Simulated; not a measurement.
Trial structure of TiB, not yet relaxed:

```
Ti B
1.0
     2.56126    0.00000    0.00000
     0.00000    2.56126    0.00000
     0.00000    0.00000    3.66420
Ti B
1 1
Direct
  0.00000 0.00000 0.00000
  0.50000 0.50000 0.50000
```

Level of theory: DFT PBE, scalar-relativistic, plane waves, PAW. Settings: cutoff 420 eV, Γ-centred mesh 6×6×6 on the computed 2-atom cell, Gaussian smearing of 0.10 eV; no spin polarisation.

Energies over the elements count from the elements' standard structures at the same level, with no fitted energy shifts.

Question: What does a single point on this coarse mesh give?

Answer: The pressure is -17.5 GPa (the mean over three directions, positive in compression), the largest force is 0.00 eV/Å (symmetry fixes the atoms), and the energy is +0.03 eV/atom against the elements. The shortest distance is 2.56 Å.

Question: Is it a good guess?

Answer: A fair one: relaxing gains about 0.17 eV/atom (the start's value is from the coarse mesh, so the gain is rough) in 10 ionic steps and ends at −0.14 eV/atom on the finer mesh. The symmetry stays P4/mmm (No. 123). The end has the CuAu (L1_0) type. The volume per atom shrinks by 11.5 %, from 12.0 to 10.6 Å³. The shortest distance goes from 2.56 Å (B–B and Ti–Ti) to 2.43 Å (Ti–B). The ratio c/a of the conventional cell changes by a factor of 0.87. Conventional cell: a = 2.573 Å, c = 3.215 Å. Ti is surrounded by 8 B at 2.43 Å and 4 Ti at 2.57 Å; B is surrounded by 8 Ti at 2.43 Å and 4 B at 2.57 Å.

The last run used a 22×22×18 mesh (in the run's order of axes) for its 2-atom cell and Gaussian smearing of 0.10 eV. The relaxation can't lower the symmetry of the start, and the grade says only how near the guess is to its own end. A structure relaxed within its symmetry needn't be a true minimum.

Wall time of the runs with 2 atoms in the input, where recorded: PBE single point (2 runs), 0.57 to 1.6 s each; PBE cell relaxation (2 runs), 3.4 to 29 s each. They ran on one thread of Intel Xeon Platinum 8559C (Emerald Rapids). Launch command: `dft run input.yaml --threads 1 --pin off --max-ram 2048MiB --backend cpu --events-out ev --progress --plain --runs-dir out`. Each time covers all that its run computed. The hosts were shared, so the times are rough. The program was a development build.
